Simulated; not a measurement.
Computed with an electronic-structure code, DFT PBE, scalar-relativistic, plane waves, PAW. Settings: cutoff 420 eV, Γ-centred meshes spaced at most about 0.3 Å⁻¹, and about 0.25 Å⁻¹ or finer for metals (2π included), Gaussian smearing. No spin polarisation.

Temperature and zero-point effects are left out.

Problem. Which of these relaxed structures of Ga₃As₄Se is the lowest in energy?
A.

```
CELL_PARAMETERS angstrom
5.43179 0.00000 0.00000
0.00000 5.43179 0.00000
0.00000 0.00000 5.43179
ATOMIC_POSITIONS crystal
Ga 0.50000 0.00000 0.00000
Ga 0.00000 0.50000 0.00000
Ga 0.00000 0.00000 0.50000
As 0.00000 0.50000 0.50000
As 0.50000 0.00000 0.50000
As 0.50000 0.50000 0.00000
As 0.50000 0.50000 0.50000
Se 0.00000 0.00000 0.00000
```

B.

```
CELL_PARAMETERS angstrom
4.02992 0.00000 0.00000
-2.01496 3.49001 0.00000
0.00000 0.00000 14.56626
ATOMIC_POSITIONS crystal
Ga 0.33333 0.66667 0.07282
Ga 0.66667 0.33333 0.30096
Ga 0.00000 0.00000 0.52982
As 0.33333 0.66667 0.24245
As 0.66667 0.33333 0.47164
As 0.00000 0.00000 0.70278
As 0.33333 0.66667 0.77457
Se 0.00000 0.00000 0.00297
```

C.

```
CELL_PARAMETERS angstrom
3.94770 2.27921 3.81065
-3.94770 2.27921 3.81065
0.00000 -4.55841 3.81065
ATOMIC_POSITIONS crystal
Ga 0.97902 0.51592 0.51592
Ga 0.51592 0.51592 0.97902
Ga 0.51592 0.97902 0.51592
As 0.21956 0.73524 0.73524
As 0.73524 0.73524 0.21956
As 0.99837 0.99837 0.99837
As 0.73524 0.21956 0.73524
Se 0.30073 0.30073 0.30073
```

Solution. B. The next of these, C, lies 57 meV/atom higher. Forms: B P3m1; C R3m; A Pm-3m. Counting As or Se atoms around Ga (for each partner element, those within 1.25 times its shortest distance or 1.15 times the sum of covalent radii, where it is the nearest in units of that sum or under 1.3): B has Ga 4; C has Ga 4; A has Ga 6. B holds As–As nets (shortest 2.55 Å); C holds As–As units of three or more atoms (shortest 2.50 Å) (bonds between like non-metal atoms; other contacts aren't counted). All come from invented guesses.

Weakly bound directions are ill-defined at this level, which has no dispersion term (P3m1), and this can change margins and order among such cells. In P3m1, R3m, Pm-3m an odd number of electrons in the primitive cell allows no gap without spin; a larger cell or a magnetic state could open one. Cells relaxed within their symmetry can be saddle points. Some structure types and database cells were kept out of the candidates from the start, so a known form may be missing.
